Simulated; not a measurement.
# TiSe (F-43m): settings compared

One crystal, TiSe, is run at these levels: PBEsol+U, PBE+U; tasks: single point.

All numbers are computed with an electronic-structure code; they aren't measurements. Logs are shortened: lines on timing, memory, paths and dates and some standing lists are left out, and cuts for length are marked.

## 1. The crystal as given

The structure is cubic, space group F-43m (No. 216). The conventional cell has a = 6.206 Å, b = 6.206 Å, c = 6.206 Å, α = 90.00°, β = 90.00°, γ = 90.00°. Ti (site symmetry -43m) is surrounded by 4 Se at 2.69 Å. Around Se (site symmetry -43m) lie 4 Ti at 2.69 Å.

The cell comes from a database or a generator and needn't be the stable form of this composition.

## 2. Single point, PBEsol+U, collinear spin, ferromagnetic start

Contents of input.yaml:

```yaml
crystal:
  lattice:
    - [0.0, 3.10300365, 3.10300365]
    - [3.10300365, 0.0, 3.10300365]
    - [3.10300365, 3.10300365, 0.0]
  atoms:
    - { symbol: Ti, position: [0.0, 0.0, 0.0], spin: 1.0 }
    - { symbol: Se, position: [0.25, 0.25, 0.25] }
hamiltonian:
  xc: pbesol
  pseudopotentials: { kind: paw }
  hubbard: { sites: [{ species: Ti, l: d, u_eff: 4.0 }] }
magnetization:
  spin_polarized: true
kpoints:
  mp_grid: { grid: [5, 5, 5] }
scf:
  occupations: { method: gaussian, width: 0.05 }
output:
  forces: true
  stress: true
  eigenvalues: true
```

Potentials or basis: built-in PAW.

The run is started by

```bash
$ dft run input.yaml --threads 2 --pin off --max-ram 5632MiB --backend cpu --events-out ev --progress --plain --runs-dir out
```

Standard output:

```text
Warning: RAYON_NUM_THREADS=2 ignored (pool sized by the plan → 2); use --threads N
Ti: projections on atomic orbitals take those of the free atom [Ne] 3s2 3p6 3d2 4s2, of charge +0.00 (hamiltonian.pseudopotentials.projection_atoms); the dataset's partial waves leave at most 4.1e-7 of an orbital's norm unspanned inside its sphere
Se: projections on atomic orbitals take those of the free atom [Ar] 3d10 4s2 4p4, of charge +0.00 (hamiltonian.pseudopotentials.projection_atoms); the dataset's partial waves leave at most 2.3e-6 of an orbital's norm unspanned inside its sphere
Engine: dft, aarch64-unknown-linux-gnu
Pseudopotentials: kind: paw
Pseudopotential: Ti, paw, valence charge 12, recommended cutoff 420 eV (normal), Ti.paw
Pseudopotential: Se, paw, valence charge 16, recommended cutoff 420 eV (normal), Se.paw
Functional definition: PBEsol
  exchange = pbesol_x
  correlation = pbesol_c
Crystal: 2 atoms, lattice volume = 59.755 Å³
Basis set: ecut = 420 eV, 1211 PW (Γ), exchange–correlation on 60×60×60 points (8 copies of the dense FFT grid, shifted against one another)
Bands: 19, of which v1, the nominal top of the filled ones, is band 14 counted from 1 (13 counted from 0)
Symmetry: 24 space group operations
Space group: F-43m (ITA 216), of the structure as read, at distance tolerance 3.9e-5 Å
Magnetic group: BNS 216.74 (UNI 1576), of the structure as read, at distance tolerance 3.9e-5 Å
k-points: 10 of 125 (time reversal used)
Non-local potential: Ti, projectors of the file, l = 0: 3, l = 1: 2, l = 2: 3, l = 3: 1
Non-local potential: Se, projectors of the file, l = 0: 2, l = 1: 2, l = 2: 3, l = 3: 1
PAW form: soft (Blöchl's): semilocal exchange-correlation on the pseudo side does not see the compensation charge
PAW frozen core: Ti, regenerated for the run's functional, and the local potential with it (the file was generated under x = pbe(κ = 0.804, μ = 0.2195149727645171), c = pbe(β = 0.06672455060314922))
PAW frozen core: Se, regenerated for the run's functional, and the local potential with it (the file was generated under x = pbe(κ = 0.804, μ = 0.2195149727645171), c = pbe(β = 0.06672455060314922))
PAW one-centre angular grid: Ti, 590 points (default); XC on 64 Gauss nodes
PAW one-centre angular grid: Se, 590 points (default); XC on 64 Gauss nodes
Initial density: superposition of atomic densities (chi_scale 0.1, normalization cell, long waves kept (reshape's long-wave potential 0.00 eV rms))
Starting moments: Σ|m| = 1 μB on 1 of 2 sites
Initial wavefunctions: pseudopotential atomic-orbital guess
Functional: x = pbesol(κ = 0.804, μ = 0.12345679012345678), c = pbesol(β = 0.046)
SCF iter   1: F=—  HF=-7896.109120 eV  |F-HF|=—  |Δ(HF+E_count)|=         —  Δρ=6.64e-2 (↑6.64e-2 ↓1.91e-2)  dr2=4.68e0  dr2_m=6.00e-1  M=2.000 μB ∫|m|=2.274 μB  β_m=1.00  ethr=3.10e-3  ⟨swp⟩=5.6  Hψ=1551  notcnv=0
preconditioner: auto → none  [insulator: Δε(μ)=0.055 eV  Ē_g=6.013 eV  σ=0.050 eV  W_gap=0.56  n_scr=14 (ndim 8)  ℏωp=15.2 eV  f_vac=0.015  D(μ)=3.08/eV (n_scr^D=26)  ε∞_Penn≈7.4]
SCF iter   2: F=—  HF=-7895.709279 eV  |F-HF|=—  |Δ(HF+E_count)|=   4.00e-1  Δρ=2.38e-2 (↑2.38e-2 ↓1.13e-2)  dr2=3.94e-1  dr2_m=7.56e-2  M=2.000 μB ∫|m|=2.200 μB  β_m=0.30  ethr=3.10e-3  ⟨swp⟩=3.0  Hψ=1006  notcnv=0  defer=13
SCF iter   3: F=—  HF=-7895.948509 eV  |F-HF|=—  |Δ(HF+E_count)|=   2.39e-1  Δρ=1.89e-2 (↑1.89e-2 ↓8.45e-3)  dr2=1.70e-1  dr2_m=3.53e-2  M=2.000 μB ∫|m|=2.262 μB  β_m=1.00  ethr=1.41e-3  ⟨swp⟩=2.3  Hψ=574  notcnv=0  defer=13
SCF iter   4: F=—  HF=-7896.355045 eV  |F-HF|=—  |Δ(HF+E_count)|=   4.07e-1  Δρ=1.10e-2 (↑1.10e-2 ↓2.28e-3)  dr2=3.13e-2  dr2_m=1.14e-2  M=2.000 μB ∫|m|=2.249 μB  β_m=1.00  ethr=6.08e-4  ⟨swp⟩=2.8  Hψ=570  notcnv=0  defer=13
SCF iter   5: F=—  HF=-7896.714035 eV  |F-HF|=—  |Δ(HF+E_count)|=   3.59e-1  Δρ=5.12e-3 (↑5.12e-3 ↓1.73e-3)  dr2=8.02e-3  dr2_m=1.75e-3  M=2.000 μB ∫|m|=2.217 μB  β_m=1.00  ethr=1.12e-4  ⟨swp⟩=2.7  Hψ=677  notcnv=0  defer=13
SCF iter   6: F=—  HF=-7896.924973 eV  |F-HF|=—  |Δ(HF+E_count)|=   2.11e-1  Δρ=1.47e-3 (↑1.47e-3 ↓3.51e-4)  dr2=3.77e-4  dr2_m=2.87e-4  M=2.000 μB ∫|m|=2.194 μB  β_m=0.30  ethr=2.87e-5  ⟨swp⟩=2.0  Hψ=538  notcnv=0  defer=13
Mixer restart at iter 6: flushing history
spin-set hold released at iteration 6 (site moments contracting): the magnetisation degrees of freedom join the quasi-Newton model from the next iteration; the mixer history was flushed
SCF iter   7: F=—  HF=-7897.042330 eV  |F-HF|=—  |Δ(HF+E_count)|=   1.17e-1  Δρ=1.69e-3 (↑1.69e-3 ↓2.70e-4)  dr2=5.91e-4  dr2_m=4.04e-4  M=2.000 μB ∫|m|=2.180 μB  β_m=0.65  ethr=1.35e-6  ⟨swp⟩=2.4  Hψ=628  notcnv=0  defer=13
SCF iter   8: F=—  HF=-7897.177039 eV  |F-HF|=—  |Δ(HF+E_count)|=   1.35e-1  Δρ=7.17e-4 (↑6.22e-4 ↓7.17e-4)  dr2=9.02e-4  dr2_m=1.05e-4  M=2.000 μB ∫|m|=2.138 μB  β_m=0.62  ethr=1.35e-6  ⟨swp⟩=3.0  Hψ=807  notcnv=0  defer=13
SCF iter   9: F=—  HF=-7897.177094 eV  |F-HF|=—  |Δ(HF+E_count)|=   5.49e-5  Δρ=5.63e-4 (↑5.63e-4 ↓1.49e-4)  dr2=2.77e-4  dr2_m=4.99e-5  M=2.000 μB ∫|m|=2.134 μB  β_m=0.58  ethr=1.35e-6  ⟨swp⟩=2.0  Hψ=765  notcnv=0  defer=13
SCF iter  10: F=—  HF=-7897.177096 eV  |F-HF|=—  |Δ(HF+E_count)|=   2.27e-6  Δρ=2.62e-4 (↑2.62e-4 ↓6.45e-5)  dr2=3.40e-5  dr2_m=1.40e-5  M=2.000 μB ∫|m|=2.132 μB  β_m=0.69  ethr=9.89e-7  ⟨swp⟩=2.1  Hψ=472  notcnv=0  defer=13
SCF iter  11: F=—  HF=-7897.177117 eV  |F-HF|=—  |Δ(HF+E_count)|=   2.11e-5  Δρ=8.83e-5 (↑8.83e-5 ↓4.52e-5)  dr2=2.28e-6  dr2_m=2.13e-6  M=2.000 μB ∫|m|=2.130 μB  β_m=0.71  ethr=1.22e-7  ⟨swp⟩=2.5  Hψ=579  notcnv=0  defer=13
iter 12 did not close the SCF: its close was put off for a magnetic moment that had not settled (scf_convergence_deferred on its scf_iter line)
SCF iter  12: F=-7897.177122 eV  HF=-7897.177122 eV  |F-HF|=4.22e-8  |Δ(HF+E_count)|=   4.75e-6  Δρ=1.11e-5 (↑1.11e-5 ↓9.91e-6)  dr2=7.76e-9  dr2_m=5.68e-8  M=2.000 μB ∫|m|=2.129 μB  β_m=0.69  ethr=3.57e-10  ⟨swp⟩=5.8  Hψ=1874  notcnv=0
iter 13 met the thresholds in force, and the SCF goes on: an eigenvalue changes by 0.059 meV, over its tolerance of 0.056 meV (output.eigenvalues, Limitations)
SCF iter  13: F=-7897.177122 eV  HF=-7897.177122 eV  |F-HF|=5.53e-9  |Δ(HF+E_count)|=   8.38e-8  Δρ=3.17e-6 (↑3.17e-6 ↓2.80e-6)  dr2=7.43e-10  dr2_m=4.65e-9  M=2.000 μB ∫|m|=2.128 μB  β_m=0.82  ethr=2.77e-11  ⟨swp⟩=1.8  Hψ=1293  notcnv=0
SCF iter  14: F=-7897.177122 eV  HF=-7897.177122 eV  |F-HF|=5.28e-11  |Δ(HF+E_count)|=   7.51e-9  Δρ=3.26e-7 (↑3.26e-7 ↓2.19e-7)  dr2=1.45e-11  dr2_m=3.83e-11  M=2.000 μB ∫|m|=2.128 μB  ethr=2.65e-12  ⟨swp⟩=1.1  Hψ=1180  notcnv=0
SCF 1 converged in 14 iterations: F = -7897.177122 eV  dr2 = 1.45e-11
Symmetry: 4 space group operations
k-points: 21 of 125 (time reversal used)
Initial density: read from a saved state, or passed on in memory by an earlier SCF of this step, an earlier step, the calling program or the single point that the run made first
Starting moments: Σ|m| = 1 μB on 1 of 2 sites; this step starts from the density that it was given
Initial wavefunctions: those read from a saved state, or passed on in memory by an earlier step or the calling program
iter 1 solved again at ethr=1.00e-12 eV; its pass at ethr=3.57e-6 eV (dr2=1.45e-11 eV) is discarded
SCF iter   1: F=—  HF=-7897.177122 eV  |F-HF|=—  |Δ(HF+E_count)|=         —  Δρ=3.27e-7 (↑3.27e-7 ↓2.20e-7)  dr2=1.45e-11  dr2_m=3.84e-11  M=2.000 μB ∫|m|=2.128 μB  ethr=1.00e-12  ⟨swp⟩=1.0  Hψ=4411  notcnv=0
preconditioner: auto → none  [insulator: Δε(μ)=1.645 eV  Ē_g=8.102 eV  σ=0.050 eV  W_gap=1.00  n_scr=14 (ndim 8)  ℏωp=15.2 eV  f_vac=0.144  D(μ)=0.00/eV (n_scr^D=0)  ε∞_Penn≈4.5]
SCF iter   2: F=—  HF=-7897.175543 eV  |F-HF|=—  |Δ(HF+E_count)|=   1.58e-3  Δρ=2.04e-4 (↑2.04e-4 ↓1.37e-4)  dr2=2.90e-5  dr2_m=1.30e-6  M=2.000 μB ∫|m|=2.128 μB  ethr=3.57e-6  ⟨swp⟩=1.0  Hψ=3951  notcnv=0
SCF iter   3: F=—  HF=-7897.177121 eV  |F-HF|=—  |Δ(HF+E_count)|=   1.58e-3  Δρ=1.98e-5 (↑1.98e-5 ↓7.57e-6)  dr2=6.18e-7  dr2_m=2.68e-8  M=2.000 μB ∫|m|=2.128 μB  ethr=5.56e-7  ⟨swp⟩=1.0  Hψ=1837  notcnv=0
SCF iter   4: F=-7897.177122 eV  HF=-7897.177122 eV  |F-HF|=3.66e-10  |Δ(HF+E_count)|=   8.50e-7  Δρ=6.46e-7 (↑6.46e-7 ↓1.56e-7)  dr2=4.05e-10  dr2_m=3.83e-11  M=2.000 μB ∫|m|=2.128 μB  ethr=3.57e-10  ⟨swp⟩=1.0  Hψ=1764  notcnv=0
SCF 2 converged in 4 iterations: F = -7897.177122 eV  dr2 = 4.05e-10
an SCF along what the orbitals of the run's state read of its open shells (or to have them read: on a GPU, or by another smearing), with 20 of the crystal's symmetry operations given up (21 k-points in place of 10), reached no lower state that the run goes on to. This is no proof of a minimum
SCF converged after 14 iterations
an eigenvalue changed by more than its tolerance at an iteration that met the thresholds in force, so the SCF went on 1 time: the last check found none over its tolerance
Magnetization: 2.0000 μB (15.0000 up, 13.0000 down)
Absolute magnetization: 2.1228 μB (∫|ρ↑−ρ↓|, with the PAW one-centre terms)
Spin contamination: 0.0093 ħ² per cell (⟨S²⟩ above its minimum at these occupations)
Per-site moments (μB) at R_I (Å): [(1.6412261159015653, 1.1085029954360328), (-0.04645341944383597, 1.1085029954360328)]
Free energy (F): -7897.177122 eV
Harris-Foulkes:  -7897.177122 eV  (|F-HF|=5.28e-11)
Internal energy: -7897.177122 eV  (E = F + TS)
E sigma→0 (E₀):  -7897.177122 eV
Fermi energy:    6.295042 eV
--- Per-component energies (eV) ---
  E_band       = -647.955779
  E_kinetic    = 388.976740
  E_local      = -3985.071493  (includes V_loc(G=0)·N_el)
  E_nonlocal   = -578.903489
  E_hartree    = 1850.778811
  E_xc         = -198.151288
  E_vxc        = -217.040319  (∫ρ·V_xc dr)
  E_hubbard    = 1.090071  (on-site DFT+U / exact-exchange correction)
  E_vhub       = -2.867799  (the Hubbard potential's part of the band-sum identity)
  E_paw        = -2892.158628  (= ΣΔE_a)
  E_vpaw       = 45.393328  (= ΣTr[D̂ρ^β])
  E_aug_tail   = -0.000484  (compensation charges beyond the density's cutoff)
  E_ewald      = -2484.885197
  E_core_change = 1.147835  (= ΣΔE_core)
  E_smearing   = -0.000000  (= −TS)
  E_closure    = 0.000000  (closes the sum)
  Σ components = -7897.177122   (vs F -7897.177122, Δ=0.00e0)
--- Forces (eV/Å), atoms counted from 1 ---
  atom   1  Ti     0.00000000    -0.00000000     0.00000000
  atom   2  Se    -0.00000000     0.00000000    -0.00000000
  max |Σ_I F_I| component: 4.63e-18 eV/Å
--- Stress (GPa, compression-positive) ---
       -1.479515      -0.000000      -0.000000
       -0.000000      -1.479515       0.000000
       -0.000000       0.000000      -1.479515
  P = ⅓ Tr σ = -1.4795 GPa (-14.795 kbar)
--- Band table (eV; the first three rows and the last of 20) ---
  k-point 0 ↑: bands = ["-50.8845", "-40.7018", "-40.7018", "-40.7018", "-40.6978", "-40.6978", "-27.2761", "-27.2761", "-27.2761", "-6.5031", "4.0683", "4.0683", "4.0683", "4.5087", "4.5087", "7.1150", "10.4621", "10.4621", "10.4621"]
  k-point 1 ↑: bands = ["-50.8843", "-40.7018", "-40.7018", "-40.7017", "-40.6978", "-40.6978", "-27.2798", "-27.2766", "-27.2766", "-6.3610", "3.2166", "3.8156", "3.8156", "4.7928", "4.7928", "8.2956", "9.6446", "10.1265", "10.1265"]
  k-point 2 ↑: bands = ["-50.8837", "-40.7018", "-40.7018", "-40.7015", "-40.6977", "-40.6977", "-27.2858", "-27.2776", "-27.2776", "-6.1113", "2.2976", "3.5375", "3.5375", "5.1849", "5.1849", "8.5477", "9.5690", "9.5872", "9.5872"]
  k-point 9 ↓: bands = ["-49.3059", "-40.7119", "-40.7119", "-40.7118", "-40.7083", "-40.7083", "-25.7098", "-25.7049", "-25.7029", "-5.9720", "2.9153", "3.4872", "3.9645", "8.5876", "9.6065", "10.1518", "10.7265", "11.0399", "12.0751"]
Occupation matrices written to <dir>
```

Wall time 8.4 s (2 threads of Arm Neoverse V1, shared host); peak memory 0.43 GiB.

What came out:

```
Free energy            : -7897.1771 eV
Pressure               : -1.5 GPa
Band gap on the k mesh : 1.64 eV, indirect (least direct gap 2.28 eV)
Net moment             : 2.00 μB per cell
Absolute moment        : 2.12 μB per cell
Site moments           : Ti +1.64; Se -0.05 μB
```

Levels at points of the mesh, in eV from the valence-band top:
Spin up:
```tsv
k point	band 12	band 13	band 14	band 15	band 16	band 17	band 18	band 19
(0.00, 0.00, 0.00)	-1.40	-1.40	-0.96	-0.96	1.64	4.99	4.99	4.99
```
Spin down:
| k point | band 9 | band 10 | band 11 | band 12 | band 13 | band 14 | band 15 | band 16 | band 17 | band 18 |
| --- | --- | --- | --- | --- | --- | --- | --- | --- | --- | --- |
| (0.00, 0.00, 0.00) | -31.17 | -11.95 | -1.22 | -1.22 | -1.22 | 2.10 | 4.92 | 4.92 | 5.88 | 5.88 |

Eigenvalues of the final occupation matrices:
```csv
site,spin,trace,eigenvalues
site 1,1,2.26,0.10 0.10 0.10 0.98 0.98
site 1,2,0.26,0.02 0.02 0.07 0.07 0.07
```

Caveat: the magnetic or orbital state may not be the lowest; odd divisions of the mesh miss points on the zone boundary, where band edges often lie, so the gap on the mesh can be too wide; the PAW data sets come from PBE, with cores solved anew for the run's functional, which leaves a small shift of forces and pressure.

## 3. Single point, PBE+U, collinear spin, random start

Changes to input.yaml since step 2:

```diff
@@ -6,8 +6,8 @@
   atoms:
-    - { symbol: Ti, position: [0.0, 0.0, 0.0], spin: 1.0 }
+    - { symbol: Ti, position: [0.0, 0.0, 0.0], spin: -1.09 }
     - { symbol: Se, position: [0.25, 0.25, 0.25] }
 hamiltonian:
-  xc: pbesol
+  xc: pbe
   pseudopotentials: { kind: paw }
-  hubbard: { sites: [{ species: Ti, l: d, u_eff: 4.0 }] }
+  hubbard: { sites: [{ species: Ti, l: d, u_eff: 3.0 }] }
 magnetization:
```

Potentials or basis: built-in PAW.

The run is started by

```bash
$ dft run input.yaml --threads 2 --pin off --max-ram 5632MiB --backend cpu --events-out ev --progress --plain --runs-dir out
```

Standard output:

```text
Warning: RAYON_NUM_THREADS=2 ignored (pool sized by the plan → 2); use --threads N
Ti: projections on atomic orbitals take those of the free atom [Ne] 3s2 3p6 3d2 4s2, of charge +0.00 (hamiltonian.pseudopotentials.projection_atoms); the dataset's partial waves leave at most 4.1e-7 of an orbital's norm unspanned inside its sphere
Se: projections on atomic orbitals take those of the free atom [Ar] 3d10 4s2 4p4, of charge +0.00 (hamiltonian.pseudopotentials.projection_atoms); the dataset's partial waves leave at most 2.3e-6 of an orbital's norm unspanned inside its sphere
[... 4 set-up lines as earlier in the session ...]
Functional definition: PBE
  parameter kappa = 0.804
  parameter beta = 0.06672455060314922
  exchange = pbe_x(kappa = kappa, mu = beta*pi^2/3)
  correlation = pbe_c(beta = beta)
Crystal: 2 atoms, lattice volume = 59.755 Å³
Basis set: ecut = 420 eV, 1211 PW (Γ), exchange–correlation on 60×60×60 points (8 copies of the dense FFT grid, shifted against one another)
Bands: 19, of which v1, the nominal top of the filled ones, is band 14 counted from 1 (13 counted from 0)
[... 2 set-up lines as earlier in the session ...]
Magnetic group: BNS 216.74 (UNI 1576), of the structure as read, at distance tolerance 3.9e-5 Å
k-points: 10 of 125 (time reversal used)
[... 6 set-up lines as earlier in the session ...]
Starting moments: Σ|m| = 1.09 μB on 1 of 2 sites
[... 1 set-up line as earlier in the session ...]
Functional: x = pbe(κ = 0.804, μ = 0.2195149727645171), c = pbe(β = 0.06672455060314922)
SCF iter   1: F=—  HF=-7968.084445 eV  |F-HF|=—  |Δ(HF+E_count)|=         —  Δρ=7.09e-2 (↑2.07e-2 ↓7.09e-2)  dr2=6.22e0  dr2_m=5.65e-1  M=-2.000 μB ∫|m|=2.316 μB  β_m=1.00  ethr=3.10e-3  ⟨swp⟩=5.5  Hψ=1552  notcnv=0
preconditioner: auto → Kerker (q_TF=auto, 2.404 Å⁻¹)  [metal: Δε(μ)=0.055 eV  Ē_g=5.892 eV  σ=0.050 eV  W_gap=0.45  n_scr=14 (ndim 8)  ℏωp=15.2 eV  f_vac=0.015  D(μ)=2.58/eV (n_scr^D=14)]
spin=Collinear: Kerker preconditioning applied to the charge; magnetization (m = ρ↑ − ρ↓) channel mixes plain (no charge-response kernel on spin).
SCF iter   2: F=—  HF=-7967.582194 eV  |F-HF|=—  |Δ(HF+E_count)|=   5.02e-1  Δρ=2.30e-2 (↑1.84e-2 ↓2.30e-2)  dr2=1.34e0  dr2_m=2.03e-2  M=-2.000 μB ∫|m|=2.370 μB  β_m=1.00  ethr=3.10e-3  ⟨swp⟩=3.0  Hψ=816  notcnv=0  defer=12
[... 33 lines left out ...]
SCF converged after 15 iterations
an eigenvalue changed by more than its tolerance at an iteration that met the thresholds in force, so the SCF went on 1 time: the last check found none over its tolerance
Magnetization: -2.0000 μB (13.0000 up, 15.0000 down)
Absolute magnetization: 2.1182 μB (∫|ρ↑−ρ↓|, with the PAW one-centre terms)
Spin contamination: 0.0093 ħ² per cell (⟨S²⟩ above its minimum at these occupations)
Per-site moments (μB) at R_I (Å): [(-1.6387600148610337, 1.1085029954360328), (0.04303130193690874, 1.1085029954360328)]
Free energy (F): -7968.474467 eV
Harris-Foulkes:  -7968.474467 eV  (|F-HF|=3.64e-12)
Internal energy: -7968.474467 eV  (E = F + TS)
E sigma→0 (E₀):  -7968.474467 eV
Fermi energy:    6.627923 eV
--- Per-component energies (eV) ---
  E_band       = -644.449254
  E_kinetic    = 389.577630
  E_local      = -3982.931316  (includes V_loc(G=0)·N_el)
  E_nonlocal   = -583.038535
  E_hartree    = 1853.279566
  E_xc         = -200.400011
  E_vxc        = -218.249819  (∫ρ·V_xc dr)
  E_hubbard    = 0.894818  (on-site DFT+U / exact-exchange correction)
  E_vhub       = -2.065705  (the Hubbard potential's part of the band-sum identity)
  E_paw        = -2960.970951  (= ΣΔE_a)
  E_vpaw       = 45.699592  (= ΣTr[D̂ρ^β])
  E_aug_tail   = -0.000472  (compensation charges beyond the density's cutoff)
  E_ewald      = -2484.885197
  E_smearing   = -0.000000  (= −TS)
  E_closure    = 0.000000  (closes the sum)
  Σ components = -7968.474467   (vs F -7968.474467, Δ=0.00e0)
--- Forces (eV/Å), atoms counted from 1 ---
  atom   1  Ti     0.00000000    -0.00000000    -0.00000000
  atom   2  Se    -0.00000000     0.00000000     0.00000000
  max |Σ_I F_I| component: 9.25e-18 eV/Å
--- Stress (GPa, compression-positive) ---
       -0.472975      -0.000000      -0.000000
       -0.000000      -0.472975       0.000000
       -0.000000       0.000000      -0.472975
  P = ⅓ Tr σ = -0.4730 GPa (-4.730 kbar)
--- Band table (eV; the first three rows and the last of 20) ---
  k-point 0 ↑: bands = ["-49.2571", "-40.6299", "-40.6299", "-40.6299", "-40.6262", "-40.6262", "-25.5618", "-25.5618", "-25.5618", "-6.4033", "4.2412", "4.2412", "4.2412", "7.8368", "10.1585", "10.1585", "11.1754", "11.1754", "11.1754"]
  k-point 1 ↑: bands = ["-49.2569", "-40.6299", "-40.6299", "-40.6298", "-40.6262", "-40.6262", "-25.5661", "-25.5625", "-25.5625", "-6.2757", "3.4952", "4.2485", "4.2485", "8.9571", "9.9620", "9.9620", "10.4680", "11.0801", "11.0801"]
  k-point 2 ↑: bands = ["-49.2564", "-40.6298", "-40.6298", "-40.6296", "-40.6262", "-40.6262", "-25.5730", "-25.5635", "-25.5635", "-6.0540", "2.6570", "4.2558", "4.2558", "9.3194", "10.0011", "10.0011", "10.3494", "10.5482", "10.5482"]
  k-point 9 ↓: bands = ["-50.8346", "-40.6207", "-40.6206", "-40.6205", "-40.6168", "-40.6168", "-27.1454", "-27.1414", "-27.1397", "-5.8938", "2.5063", "3.0960", "3.7789", "5.5160", "5.8735", "7.8101", "8.9958", "9.0801", "11.6719"]
Occupation matrices written to <dir>
```

occupation_matrices:

```text
# The occupation matrices of the corrected shells as a run of the program 0.0.0 ended. An entry of
# hamiltonian.hubbard.sites starts from them by `starting_ns: <path of this file>`, where that key's refused
# combinations let it.
# Free energy -7968.474467 eV.
# projection_atom_Ti: [Ne] 3s2 3p6 3d2 4s2
[... 24 lines left out ...]
    matrix:
      - [0.9794572088409206, 7.589415207398531e-19, 1.3552527156068805e-18, -2.336455681706262e-17, -6.505213034913027e-19]
      - [6.505213034913027e-19, 0.10965942733511276, -3.2526065174565133e-19, -3.2526065174565133e-19, -6.7220534694101275e-18]
      - [1.3552527156068805e-18, -4.336808689942018e-19, 0.10965942733511276, -2.4936649967166602e-18, 1.0842021724855044e-18]
      - [-2.3418766925686896e-17, -4.87890977618477e-19, -2.2768245622195593e-18, 0.9794572088409206, 1.6263032587282567e-19]
      - [-1.0842021724855044e-19, -6.5052130349130266e-18, 1.0842021724855044e-18, 2.439454888092385e-19, 0.10965942733511276]
```

It took 11 s on 2 threads of Arm Neoverse V1, shared host; peak memory 0.43 GiB.

Results:

```
Free energy            : -7968.4745 eV
Pressure               : -0.5 GPa
Band gap on the k mesh : 1.50 eV, indirect (least direct gap 1.79 eV)
Net moment             : -2.00 μB per cell
Absolute moment        : 2.12 μB per cell
Site moments           : Ti -1.64; Se +0.04 μB
```

Eigenvalues of the final occupation matrices:
| site | spin | trace | eigenvalues |
| --- | --- | --- | --- |
| site 1 | 1 | 0.28 | 0.03 0.03 0.08 0.08 0.08 |
| site 1 | 2 | 2.29 | 0.11 0.11 0.11 0.98 0.98 |

Caveat: the magnetic or orbital state may not be the lowest; odd divisions of the mesh miss points on the zone boundary, where band edges often lie, so the gap on the mesh can be too wide.
